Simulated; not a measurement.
# Energy ranking of NbPS structures

All numbers below come from DFT PBE, scalar-relativistic, plane waves, PAW. Settings: cutoff 420 eV, Γ-centred meshes spaced at most about 0.3 Å⁻¹, and about 0.25 Å⁻¹ or finer for metals (2π included), Gaussian smearing. No spin polarisation.

Energies over the elements count from the elements' standard structures at the same level, with no fitted energy shifts. The references include black phosphorus.

Temperature and zero-point effects are left out. Only the structures computed here compete, so a lower one can exist. The reference forms of P and S are held partly by dispersion forces, which this level lacks.

Invented guesses and database cells were relaxed alike, and ends that match in structure were merged. ΔE counts from the first row. Coordination counts P or S atoms around Nb (for each partner element, those within 1.25 times its shortest distance or 1.15 times the sum of covalent radii, where it is the nearest in units of that sum or under 1.3). The ends were matched against large subsets of the Crystallography Open Database and the Materials Project, so a missing match doesn't prove that a structure is unreported.

```csv
#,reached from,type and space group,atoms,Å³/atom,coordination,ΔE (meV/atom),gap on mesh (eV),in databases
1,a cell as deposited in COD,Immm (No. 71),6,16.4,Nb 8,0,0.00,COD
2,a cell proposed by chemical analogy,C2/m (No. 12),6,16.2,Nb 8,90,0.00,no match
3,P/S ordered on a cell of VAs2,C2/m (No. 12),6,16.7,Nb 8,109,0.00,no match
```

The lowest: Space group Immm (No. 71), orthorhombic, a = 3.462 Å, b = 4.729 Å, c = 11.995 Å. Nb is surrounded by 4 S at 2.60–2.61 Å, 4 P at 2.60 Å and 1 Nb at 2.97 Å; around P lie 1 P at 2.25 Å, 1 P at 2.48 Å and 4 Nb at 2.60 Å; around S lie 4 Nb at 2.60–2.61 Å. Its energy over the elements is −0.85 eV/atom. It is a structure that the Crystallography Open Database (COD) lists.

```cif
data_structure
_symmetry_space_group_name_H-M 'P 1'
_symmetry_Int_Tables_number 1
_cell_length_a 6.6751
_cell_length_b 6.6751
_cell_length_c 6.6751
_cell_angle_alpha 149.944
_cell_angle_beta 138.511
_cell_angle_gamma 52.076
_cell_volume 98.17
loop_
_atom_site_label
_atom_site_type_symbol
_atom_site_fract_x
_atom_site_fract_y
_atom_site_fract_z
_atom_site_occupancy
Nb1 Nb 0.12376 0.62376 0.50000 1
Nb2 Nb 0.87624 0.37624 0.50000 1
P1 P 0.73792 0.00000 0.73792 1
P2 P 0.26208 0.00000 0.26208 1
S1 S 0.28704 0.28704 0.00000 1
S2 S 0.71296 0.71296 0.00000 1
```

The second: Space group C2/m (No. 12), monoclinic, a = 8.739 Å, b = 3.288 Å, c = 7.645 Å, β = 118.0°. Nb has 5 S at 2.54–2.75 Å, 3 P at 2.55–2.57 Å, 1 Nb at 3.04 Å and 2 Nb at 3.29 Å; around P lie 1 P at 2.30 Å, 3 Nb at 2.55–2.57 Å and 2 P at 2.69 Å; S has 5 Nb at 2.54–2.75 Å, 1 S at 2.82 Å and 2 S at 3.01 Å. Counting P or S atoms around Nb, the first and the second both have Nb 8. The first and the second both hold P–P pairs. Cells relaxed within their symmetry can be saddle points.

```
CELL_PARAMETERS angstrom
4.36965 -1.64416 0.00000
4.36965 1.64416 0.00000
-3.58958 0.00000 6.75043
ATOMIC_POSITIONS crystal
Nb 0.15843 0.15843 0.20366
Nb 0.84157 0.84157 0.79634
P 0.14092 0.14092 0.52736
P 0.85908 0.85908 0.47264
S 0.41126 0.41126 0.11374
S 0.58874 0.58874 0.88626
```

Some candidate types were left out of the draw beforehand, so a known form may be missing.
